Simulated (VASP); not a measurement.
The system is GaBAs2.

```
Ga B As
1.0
     0.00000    2.63180   -2.63180
    -2.63180    2.63180    0.00000
     2.63180    5.26359    2.63180
Ga B As
1 1 2
Direct
  0.00000 0.00000 0.00000
  0.50000 0.50000 0.50000
  0.62500 0.62500 0.12500
  0.12500 0.12500 0.62500
```

The cell comes from a database or a generator and needn't be the stable form of this composition.

* Program: VASP 6.6.1
* Task: relaxation of cell and atoms
* Functional: PBE
* Potentials or basis: VASP PAW PBE potentials, release 64 (Ga_d, B, As)
* Cutoff: 600 eV
* k mesh: 8 × 8 × 8
* Occupations: gaussian, width 0.02 eV
* Spin: no spin polarisation

At the start: pressure 5.0 GPa; volume 18.23 Å³/atom.

Question: Where does the relaxation end?

Answer: Over 11 steps the energy falls by 151.7 meV/atom and the volume is 18.67 Å³/atom (+2.4 %); space group R3m (No. 160, to 0.05 Å).

The path:
```
step  energy change (eV)  largest force (eV/Å)  pressure (GPa)  volume (Å³)
   1              0.0000                3.2297            4.96        72.91
   2             -0.5113                0.8089           -4.06        79.04
   3             -0.5130                0.9450           -3.71        78.65
   4             -0.5917                0.3260            0.38        74.64
   5             -0.5952                0.1805           -0.42        75.28
   6             -0.6050                0.1727            0.17        74.61
   7             -0.6052                0.1762            0.27        74.49
   8             -0.6068                0.0430           -0.03        74.70
   9             -0.6068                0.0317            0.01        74.68
  10             -0.6068                0.0347           -0.02        74.68
  11             -0.6068                0.0090           -0.02        74.67
```

Final structure:
```
Ga B As
1.0
     0.00000    2.63694   -2.63694
    -2.63694    2.63694    0.00000
     2.70064    5.33758    2.70064
Ga B As
1 1 2
Direct
  0.00080 0.00080 0.99760
  0.50188 0.50188 0.49436
  0.61378 0.61378 0.15866
  0.13354 0.13354 0.59938
```

The PBE cell relaxation behind this (4 atoms in its input) took 13 min of wall time on one MPI rank of Intel Xeon Platinum 8488C (Sapphire Rapids). Command: `mpirun -np 1 vasp_std > vasp.out`. The host was shared with other jobs, which can slow a run.
